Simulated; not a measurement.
# What a trial cell of Cs3Be relaxes into

Computed with DFT PBE, scalar-relativistic, plane waves, PAW. Cutoff 420 eV, Γ-centred k mesh, Gaussian smearing, no spin polarisation in the final step.

The start puts Cs3Be on the Na3As structure type (P6_3/mmc, No. 194), with Be in place of As, Cs in place of Na, at a guessed volume.

```
CELL_PARAMETERS angstrom
6.03866 0.00000 0.00000
-3.01933 5.22964 0.00000
0.00000 0.00000 10.54969
ATOMIC_POSITIONS crystal
Cs 0.00000 0.00000 0.25000
Cs 0.00000 0.00000 0.75000
Cs 0.33333 0.66667 0.58330
Cs 0.66667 0.33333 0.08330
Cs 0.33333 0.66667 0.91670
Cs 0.66667 0.33333 0.41670
Be 0.33333 0.66667 0.25000
Be 0.66667 0.33333 0.75000
```

Steps on the 3×3×2 mesh (8 atoms). 7 of 7 steps are shown, and the free energy counts from the last. Trial steps that were taken back and renewals of the plane-wave basis can be among the rows.

| step | ΔF (meV/atom) | V (Å³/atom) | P (GPa) | largest force component (eV/Å) |
| --- | --- | --- | --- | --- |
| 1 | 227.8 | 41.64 | 3.77 | 0.390 |
| 2 | 123.3 | 46.74 | 2.41 | 0.187 |
| 3 | 48.7 | 53.54 | 1.12 | 0.123 |
| 4 | 13.6 | 60.64 | 0.42 | 0.031 |
| 5 | 5.0 | 67.08 | -0.02 | 0.032 |
| 6 | 4.8 | 66.86 | 0.00 | 0.001 |
| 7 | 0.0 | 66.86 | 0.09 | 0.001 |

A final relaxation ran on a 6×6×4 mesh. The relaxed crystal, P6_3/mmc (No. 194):

```cif
data_structure
_symmetry_space_group_name_H-M 'P6_3/mmc'
_symmetry_Int_Tables_number 194
_cell_length_a 7.0986
_cell_length_b 7.0986
_cell_length_c 12.3718
_cell_angle_alpha 90.000
_cell_angle_beta 90.000
_cell_angle_gamma 120.000
_cell_volume 539.90
loop_
_atom_site_label
_atom_site_type_symbol
_atom_site_symmetry_multiplicity
_atom_site_Wyckoff_symbol
_atom_site_fract_x
_atom_site_fract_y
_atom_site_fract_z
_atom_site_occupancy
Cs1 Cs 2 b 0.00000 0.00000 0.25000 1
Cs2 Cs 4 f 0.33333 0.66667 0.56733 1
Be1 Be 2 c 0.33333 0.66667 0.25000 1
```

| Item | Value |
| --- | --- |
| Volume per atom | 67.49 Å³ |
| Density | 2.51 g/cm³ |
| Energy over the elements | 0.64 eV/atom |
| Gap on the 6×6×4 mesh | 0 eV (a metal) |

Energies over the elements count from the elements' standard structures at the same level, with no empirical corrections.

The final run used a 6×6×4 mesh on its 8-atom cell and 0.10 eV smearing. The k mesh leaves about 4 meV/atom of noise in metals.

Symmetry constrained the relaxation, so the result can be a saddle point.

Cost: 3 runs of about 3.6 core-minutes in all, on Intel Xeon 6975P-C (Granite Rapids) (shared hosts).